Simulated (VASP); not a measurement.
# AlPO4 (F-43m) in VASP: notebook, part 2 of 2

VASP 6.6.1. Earlier steps stand in the parts before.

## 4. Relaxation of cell and atoms, PBE

File INCAR:

```
SYSTEM = AlPO4
PREC = Accurate
ENCUT = 600
EDIFF = 1E-6
ISMEAR = 0
SIGMA = 0.02
LREAL = .False.
LASPH = .True.
NELM = 100
ALGO = Fast
ISIF = 3
LWAVE = .False.
LCHARG = .False.
GGA = PE
IBRION = 2
NSW = 100
EDIFFG = -0.01
```

File KPOINTS:

```
Automatic mesh
0
Gamma
  6 6 6
  0 0 0
```

File POSCAR:

```
AlPO4
1.0
    0.0000000000      3.7759513787      3.7759513787
    3.7759513787      0.0000000000      3.7759513787
    3.7759513787      3.7759513787      0.0000000000
Al P O
1 1 4
Direct
    0.0000000000      0.0000000000      0.0000000000
    0.2500000000      0.2500000000      0.2500000000
    0.1329006761      0.1329006761      0.1329006761
    0.1329006761      0.1329006761      0.6012979716
    0.1329006761      0.6012979716      0.1329006761
    0.6012979716      0.1329006761      0.1329006761
```

Potentials or basis: VASP PAW PBE potentials, release 64 (Al, P, O).

Command:

```
> cat potpaw_PBE.64/Al/POTCAR potpaw_PBE.64/P/POTCAR potpaw_PBE.64/O/POTCAR > POTCAR
> mpirun -np 1 vasp_std > vasp.out
```

OUTCAR:

```text
SYSTEM = AlPO4
   PREC = Accurate
   ENCUT = 600
   EDIFF = 1E-6
   ISMEAR = 0
   LREAL = .False.
   LASPH = .True.
   NELM = 100
   ISIF = 3
   GGA = PE
   IBRION = 2
   NSW = 100
   EDIFFG = -0.01

 ion  position               nearest neighbor table
   1  0.000  0.000  0.000-   3 1.74   4 1.74   5 1.74   6 1.74
   2  0.250  0.250  0.250-   4 1.53   5 1.53   6 1.53   3 1.53
   3  0.133  0.133  0.133-   2 1.53   1 1.74
   4  0.133  0.133  0.601-   2 1.53   1 1.74
   5  0.133  0.601  0.133-   2 1.53   1 1.74
   6  0.601  0.133  0.133-   2 1.53   1 1.74

  LATTYP: Found a face centered cubic cell.
 ALAT       =     7.5519027574

  Lattice vectors:

 A1 = (   0.0000000000,   3.7759513787,   3.7759513787)
 A2 = (   3.7759513787,   0.0000000000,   3.7759513787)
 A3 = (   3.7759513787,   3.7759513787,   0.0000000000)

Analysis of symmetry for initial positions (statically):
=====================================================================
 Subroutine PRICEL returns:
 Original cell was already a primitive cell.

 Routine SETGRP: Setting up the symmetry group for a
 face centered cubic supercell.

 Subroutine GETGRP returns: Found 24 space group operations
 (whereof 24 operations were pure point group operations)
 out of a pool of 48 trial point group operations.

The static configuration has the point symmetry T_d .

Analysis of symmetry for dynamics (positions and initial velocities):
=====================================================================
 Subroutine PRICEL returns:
 Original cell was already a primitive cell.

 Routine SETGRP: Setting up the symmetry group for a
 face centered cubic supercell.

 Subroutine GETGRP returns: Found 24 space group operations
 (whereof 24 operations were pure point group operations)
 out of a pool of 48 trial point group operations.

The dynamic configuration has the point symmetry T_d .

 Subroutine INISYM returns: Found 24 space group operations
 (whereof 24 operations are pure point group operations),
 and found     1 'primitive' translations

[... 104 lines left out ...]
   NELECT =      32.0000    total number of electrons
   NUPDOWN=      -1.0000    fix difference up-down
   EMIN   =  10.00;   EMAX   =-10.00  energy-range for DOS
   EFERMI =   0.00;   METHOD = LEGACY
   ISMEAR =     0;   SIGMA  =   0.02  broadening in eV -4-tet -1-fermi 0-gaus
   EFERMI_NEDOS =   21; number of points for ismear=-14 and -15
   IALGO  =     68    algorithm
   IMIX   =      4    mixing-type and parameters
     AMIX     =   0.40;   BMIX     =  1.00
     AMIX_MAG =   1.60;   BMIX_MAG =  1.00
  volume/ion in A,a.u.               =      17.95       121.10
  Fermi-wavevector in a.u.,A,eV,Ry     =   1.092501  2.064527 16.239343  1.193558
  Thomas-Fermi vector in A             =   2.228768
   LORBIT       =      0    0 simple, 1 ext, 2 COOP (PROOUT), +10 PAW based schemes
   GGA     = PE    functional components
   LHFCALC =     F    Hartree Fock is set to
   AEXX    =    0.0000 exact exchange contribution
   IVDW    =     0    specifies the selected vdW correction
   LEPSILON=     F    determine dielectric tensor
   LRPA    =     F    only Hartree local field effects (RPA)
 conjugate gradient relaxation of ions
 non-spin polarized calculation
 RMM-DIIS sequential band-by-band and
 Gauss-broadening in eV      SIGMA  =   0.02
  energy-cutoff  :      600.00
  volume of cell :      107.67
 maximum number of plane-waves:      3647
 NGX is ok and might be reduce to    48
   NGX = 21   NGY = 21   NGZ = 21

--------------------------------------- Ionic step        1  -------------------------------------------

 number of electron      31.9999997 magnetization

 Free energy of the ion-electron system (eV)
  ---------------------------------------------------
  ext. energy  EPLUGINS =         0.00000000
  ---------------------------------------------------
  free energy    TOTEN  =       -44.87363069 eV

  energy without entropy =      -44.87363069  energy(sigma->0) =      -44.87363069

------------------------ aborting loop because EDIFF is reached ----------------------------------------

  FORCE on cell =-STRESS in cart. coord.  units (eV):
  Direction    XX          YY          ZZ          XY          YZ          ZX
  --------------------------------------------------------------------------------------
  -------------------------------------------------------------------------------------
  Total       -0.4532519     -0.4532519     -0.4532519      0.0000000      0.0000000      0.0000000
  in kB       -6.7443650     -6.7443650     -6.7443650      0.0000000      0.0000000      0.0000000
  external PRESSURE =      -6.7443650 kB  Pullay stress =       0.0000000 kB
[... 187 lines left out ...]
--------------------------------------- Ionic step        6  -------------------------------------------

 number of electron      31.9999997 magnetization

 Free energy of the ion-electron system (eV)
  ---------------------------------------------------
  ext. energy  EPLUGINS =         0.00000000
  ---------------------------------------------------
  free energy    TOTEN  =       -44.87479635 eV

  energy without entropy =      -44.87479635  energy(sigma->0) =      -44.87479635

 E-fermi :  -1.1576     XC(G=0):  -7.2435

 val. band max:       -1.2466697173   @ k =   0.5000   0.0000   0.0000
 cond. band min:       4.0954081340   @ k =   0.0000   0.0000   0.0000
 fundamental gap:      5.3420778512
 Fermi energy:        -1.1576459965

 k-point     1 :       0.0000    0.0000    0.0000
  band No.  band energies     occupation
      1     -21.5981      2.00000
      2     -18.9270      2.00000
      3     -18.9270      2.00000
      4     -18.9270      2.00000
      5     -11.0107      2.00000
      6      -7.2463      2.00000
[... 390 lines left out ...]
  FREE ENERGIE OF THE ION-ELECTRON SYSTEM (eV)
  ---------------------------------------------------
  free  energy   TOTEN  =       -44.8747963484 eV

  energy  without entropy=      -44.8747963484  energy(sigma->0) =      -44.87479635

 reached required accuracy - stopping structural energy minimisation
```

CONTCAR:

```text
AlPO4
   1.00000000000000
     0.0000000000000000    3.7703051600712851    3.7703051600712851
     3.7703051600712851   -0.0000000000000000    3.7703051600712851
     3.7703051600712851    3.7703051600712851    0.0000000000000000
  Al              P               O
     1     1     4
Direct
     0.0000000000000000    0.0000000000000000    0.0000000000000000
     0.2500000000000000    0.2500000000000000    0.2500000000000000
     0.1329481137039676    0.1329481137039676    0.1329481137039676
     0.1329481137039676    0.1329481137039676    0.6011556587880955
     0.1329481137039676    0.6011556587880955    0.1329481137039676
     0.6011556587880955    0.1329481137039676    0.1329481137039676

  0.00000000E+00  0.00000000E+00  0.00000000E+00
  0.00000000E+00  0.00000000E+00  0.00000000E+00
  0.00000000E+00  0.00000000E+00  0.00000000E+00
  0.00000000E+00  0.00000000E+00  0.00000000E+00
  0.00000000E+00  0.00000000E+00  0.00000000E+00
  0.00000000E+00  0.00000000E+00  0.00000000E+00
```

It took 3.3 min on 1 thread of Intel Xeon Platinum 8488C (Sapphire Rapids), shared host; peak memory 0.35 GiB.

Results:

```yaml
Free_energy: -44.8748 eV
Relaxed_volume: 17.87 Å³/atom
Relaxed_cell: a = 5.332 Å, b = 5.332 Å, c = 5.332 Å, α = 60.00°, β = 60.00°, γ = 60.00°
Space_group_after_relaxing_to_0.05_Å: F-43m (No. 216)
Energy_gained_by_relaxing: 0.2 meV/atom
Ionic_steps: 6
Pressure_after_relaxing: 0.0 GPa
Largest_force_after_relaxing: 0.009 eV/Å
Band_gap_on_the_k_mesh: 5.34 eV, indirect (least direct gap 5.35 eV)
```

Forces on the atoms (eV/Å):
```
Al   0.000  0.000  0.000
P    0.000  0.000  0.000
O    0.005  0.005  0.005
O   -0.005 -0.005  0.005
O   -0.005  0.005 -0.005
O    0.005 -0.005 -0.005
```

The path:
```
step  energy change (eV)  largest force (eV/Å)  pressure (GPa)  volume (Å³)
   1              0.0000                0.1109           -0.67       107.67
   2              0.0055                0.4495            1.16       106.50
   3             -0.0010                0.0435           -0.11       107.34
   4             -0.0010                0.0408           -0.15       107.35
   5             -0.0011                0.0432            0.08       107.08
   6             -0.0012                0.0094           -0.01       107.19
```

Final structure:
```
CELL_PARAMETERS angstrom
0.00000 3.77031 3.77031
3.77031 0.00000 3.77031
3.77031 3.77031 0.00000
ATOMIC_POSITIONS crystal
Al 0.00000 0.00000 0.00000
P 0.25000 0.25000 0.25000
O 0.13295 0.13295 0.13295
O 0.13295 0.13295 0.60116
O 0.13295 0.60116 0.13295
O 0.60116 0.13295 0.13295
```

Levels at points of the mesh, in eV from the valence-band top:
```tsv
k point	band 14	band 15	band 16	band 17	band 18	band 19
(0.00, 0.00, 0.00)	-0.01	-0.01	-0.01	5.34	8.53	8.60
(0.50, 0.00, 0.00)	-0.78	-0.78	0.00	7.34	7.86	8.69
(0.50, 0.50, 0.00)	-0.89	-0.55	-0.55	7.95	8.38	9.82
```

A k mesh can miss the band edges. Expect the measured gap to be larger: semilocal functionals such as PBE lack the derivative discontinuity.
